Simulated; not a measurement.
Trial structure of Cd₃TeS₂, not yet relaxed:

```cif
data_structure
_symmetry_space_group_name_H-M 'P 1'
_symmetry_Int_Tables_number 1
_cell_length_a 6.4020
_cell_length_b 6.4020
_cell_length_c 4.2524
_cell_angle_alpha 90.000
_cell_angle_beta 90.000
_cell_angle_gamma 120.000
_cell_volume 150.93
loop_
_atom_site_label
_atom_site_type_symbol
_atom_site_fract_x
_atom_site_fract_y
_atom_site_fract_z
_atom_site_occupancy
Cd1 Cd 0.00000 0.50000 0.50000 1
Cd2 Cd 0.50000 0.50000 0.50000 1
Cd3 Cd 0.50000 0.00000 0.50000 1
Te1 Te 0.00000 0.00000 0.00000 1
S1 S 0.33333 0.66667 0.00000 1
S2 S 0.66667 0.33333 0.00000 1
```

Method: DFT PBE, scalar-relativistic, plane waves, PAW. Settings: cutoff 420 eV, Γ-centred mesh 3×3×4 on the computed 6-atom cell, Gaussian smearing of 0.10 eV; no spin polarisation.

The zero of energy is the elements' standard structures at the same level; no fitted shifts are applied.

**Question.** What does a single point on this coarse mesh give?

**Answer.** The pressure is -1.4 GPa (the mean over three directions, positive in compression), the largest force is 0.00 eV/Å (symmetry fixes the atoms), and the energy is +0.17 eV/atom against the elements. The shortest distance is 2.82 Å.

**Question.** Is it a good guess?

**Answer.** A rough one: relaxing gains about 0.27 eV/atom (the start's value is from the coarse mesh, so the gain is rough) in 9 ionic steps and ends at −0.10 eV/atom on the finer mesh. The symmetry stays P6/mmm (No. 191). The volume per atom stays near 25.2 Å³. The shortest distance goes from 2.82 Å (Cd–S) to 2.69 Å (Cd–S). The ratio c/a of the conventional cell changes by a factor of 0.76. Conventional cell: a = 7.014 Å, c = 3.548 Å. Cd has 4 S at 2.69 Å, 6 Cd at 3.51–3.55 Å and 4 Te at 3.93 Å; around Te lie 2 Te at 3.55 Å, 12 Cd at 3.93 Å and 6 S at 4.05 Å; S has 6 Cd at 2.69 Å, 2 S at 3.55 Å, 3 Te at 4.05 Å and 3 S at 4.05 Å.

The last run used a 6×6×10 mesh (in the run's order of axes) for its 6-atom cell and Gaussian smearing of 0.10 eV. These runs have no spin–orbit coupling, which can matter for Te. The reference forms of S and Te are held partly by dispersion forces, which this level lacks. The relaxation can't lower the symmetry of the start, and the grade says only how near the guess is to its own end. A structure relaxed within its symmetry needn't be a true minimum. Another cell of Cd3TeS2 relaxed alike, in P-3m1, lies 0.31 eV/atom lower, so this cell isn't the stable form at this level.

Wall-clock times with 6 atoms in the input, where recorded: PBE single point, 11 s; PBE cell relaxation (2 runs), 4.5 to 7 min each. They ran on one thread of AMD EPYC (Zen 3). Launch command: `dft run input.yaml --threads 1 --pin off --max-ram 2560MiB --backend cpu --events-out ev --progress --plain --runs-dir out`. Each time covers all that its run computed. The hosts were shared, and the program was a development build.
